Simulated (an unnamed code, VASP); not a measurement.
## One calculation of Cu2O, two programs

Contents of INCAR:

```
ALGO = Fast
EDIFF = 1E-6
ENCUT = 520
GGA = PE
ISIF = 2
ISMEAR = -1
LASPH = True
LCHARG = False
LREAL = False
LWAVE = False
NBANDS = 21
NELM = 100
PREC = Accurate
SIGMA = 0.02
```

Contents of KPOINTS:

```
k-points
0
Gamma
  8 8 8
```

The input POSCAR:

```
Cu2O
1.0
    0.0000000000      2.5462829316      2.4110753080
    2.5462829316      0.0000000000      2.4110753080
    2.5462829316      2.5462829316      0.0000000000
O Cu
1 2
Direct
    0.0000000000      0.0000000000      0.0000000000
    0.2500000000      0.2500000000      0.2500000000
    0.7500000000      0.7500000000      0.7500000000
```

Input for the unnamed code:

```yaml
crystal:
  lattice:
    - [0.0, 2.5462829316, 2.411075308]
    - [2.5462829316, 0.0, 2.411075308]
    - [2.5462829316, 2.5462829316, 0.0]
  atoms:
    - { symbol: O, position: [0.0, 0.0, 0.0] }
    - { symbol: Cu, position: [0.25, 0.25, 0.25] }
    - { symbol: Cu, position: [0.75, 0.75, 0.75] }
kpoints:
  mp_grid: { grid: [8, 8, 8] }
  band_path:
    path:
      - [0.0, 0.0, 0.0]
      - [0.5, 0.0, 0.5]
      - [0.625, 0.25, 0.625]
      - [0.375, 0.375, 0.75]
      - [0.5, 0.5, 0.5]
      - [0.5, 0.25, 0.75]
      - [0.0, 0.0, 0.5]
      - [-0.226563, -0.000163, -0.226563]
    npoints: 1
hamiltonian:
  xc: pbe
scf:
  occupations: { method: fermi_dirac, width: 0.02 }
  n_extra_bands: 4
output:
  forces: true
  stress: true
  eigenvalues: true
```

Change from the starting cell: uniaxial_z strain -5.3%.

Alike in both runs: task single point; functional PBE; k mesh 8 × 8 × 8; occupations fermi-dirac, width 0.02 eV; no spin polarisation.

|  | VASP | unnamed code |
| --- | --- | --- |
| version | VASP 6.6.1 | unnamed code |
| potentials or method | VASP PAW PBE potentials, release 64 (O, Cu) | plane waves, PAW |
| plane-wave cutoff (eV) | 520 | 420 |
| valence electrons in the cell | 28 | 44 |

The unnamed code gave:

| Item | Value |
| --- | --- |
| pressure (GPa) | 15.1 |
| largest component of the traceless stress (GPa) | 2.89 |

**Question.** Which values does VASP return?

**Answer.** Pressure (GPa): 15.4; largest component of the traceless stress (GPa): 2.97.

The two sets of potentials don't hold the same shells in valence.

Caveats: so large a pressure means that the cell lies far from this level's equilibrium, or that cutoff or potentials fall short (VASP); the run has no spin polarisation; semilocal functionals often make such compounds metallic where correlation or magnetic order opens a gap, which also shifts bond lengths.

Run times:

- unnamed code: 2.7 s of wall time on 4 threads (processor not recorded), started by `dft run input.yaml --threads 4 --pin off --max-ram 3686MiB --backend cpu --events-out ev --progress --plain --runs-dir out`.

Each run was timed once on a shared host, so it is rough. A time includes anything else that the run computed. The unnamed code was a development build.
